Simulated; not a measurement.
# TlBiS2: parities and Z2 indices — the program, plane waves and PAW

Space group R-3m (No. 166), 4 atoms in the cell of the first input below: a = 7.684 Å, b = 7.684 Å, c = 7.684 Å, α = 30.93°, β = 30.93°, γ = 30.93°.

The volume is a measured one, the structure type a prototype's, with its volume kept and shape and atoms relaxed (pressure -0.8 GPa with this functional, without spin–orbit coupling). Functional: PBEsol.

Input:

```yaml
crystal:
  lattice:
    - [2.0492345095, 1.1831260957, 7.3107222183]
    - [-2.0492345095, 1.1831260957, 7.3107222183]
    - [0.0, -2.3662521914, 7.3107222183]
  atoms:
    - { symbol: Tl, position: [0.5, 0.5, 0.5] }
    - { symbol: Bi, position: [0.0, 0.0, 0.0] }
    - { symbol: S, position: [0.2618843585, 0.2618843585, 0.2618843585] }
    - { symbol: S, position: [0.7381156415, 0.7381156415, 0.7381156415] }
basis:
  ecutwfc: 420
  ecutrho_ratio: 4
kpoints:
  mp_grid: { grid: [6, 6, 6] }
hamiltonian:
  xc: pbesol
scf:
  occupations: { method: gaussian, width: 0.05 }
output:
  forces: true
  stress: true
  eigenvalues: true
  populations: true
  topological_invariants: true
magnetization:
  noncollinear: true
  spin_orbit: true
```

```bash
dft run input.yaml --threads 8 --pin off --max-ram 15360MiB --backend cpu --events-out ev --progress --plain --runs-dir out
```

Time: 19 s on 8 threads of AMD EPYC 9R45 96-Core Processor (Zen 5), on a shared host, peak memory 1.8 GiB.

Without spin–orbit coupling the gap on a 10×10×10 mesh is 0.25 eV. With it, in a separate run (self-consistent on 8×8×8, bands on 12×12×12), a gap of 0.18 eV parts the filled from the empty bands (a gap on a mesh is an upper bound, as the edges may lie between its points, so gaps on unlike meshes don't measure the coupling's effect alone). The indices are those of the lowest 40 bands, and their direct separation from the next band is open.

Odd-parity bands among them at the eight time-reversal-invariant momenta (inversion centre at 0.000 0.000 0.000):

```tsv
k	odd bands
0.0 0.0 0.0	10
0.0 0.0 0.5	20
0.0 0.5 0.0	20
0.0 0.5 0.5	8
0.5 0.0 0.0	20
0.5 0.0 0.5	8
0.5 0.5 0.0	8
0.5 0.5 0.5	20
```

Question: What are the Z2 indices by the rule of Fu and Kane?

Answer: Each Kramers pair counts once, so δ = (−1)^(odd bands / 2): −, +, +, +, +, +, +, +. The product of all eight gives ν0, the products over the planes k_i = 1/2 the weak indices: (1;000). The Wilson-loop planes give (1;000).

Question: The cell is scaled in volume by 0.96 and 1.05 with the atoms carried along. Do the indices change?

Answer: No.

| volume ratio | pressure with spin–orbit coupling (GPa) | smallest direct separation sampled (eV) | at k | separation | Z2 |
| --- | --- | --- | --- | --- | --- |
| 0.96 | 1.5 | 0.074 | 0.00 -0.50 -0.50 | open | (1;000) |
| 1.00 | -0.8 | 0.185 | 0.00 0.00 0.00 | open | (1;000) |
| 1.05 | -3.1 | 0.076 | 0.00 0.00 0.00 | open | (1;000) |

Caveats: atoms feel forces of up to 0.16 eV/Å at volume ratio 1.00; atoms feel forces of up to 0.37 eV/Å at volume ratio 0.96; semilocal functionals can invert narrow gaps falsely; the direct separation is only 0.074 eV at k = (0.00, -0.50, -0.50) and volume ratio 0.96, so the functional's gap error may put the bands on the wrong side of an inversion.

The strong topological index comes from Γ alone. Filled Tl and Bi d and s shells and S s and p shells would give 8 odd bands there, against the 10 found, while the other seven momenta keep the parities of this ionic filling. One odd Kramers pair, probably of Bi 6p character, has thus replaced an even one, probably S 3p, below the gap. Expansion narrows the separation at Γ from 0.185 to 0.076 eV, as expected if weaker overlap narrows the p bands and starts to undo the inversion. Under compression, the smallest sampled separation moves to a zone-boundary point instead.

The result disagrees with experiment, where TlBiS2 is a trivial insulator, unlike its selenide counterpart. The likely cause is that PBEsol places the Bi 6p states too low relative to S 3p. The unchanged index across the three volumes doesn't remove this conflict, since all share that level alignment. Without parities from the run lacking spin–orbit coupling, it also remains open whether the coupling drives the inversion.
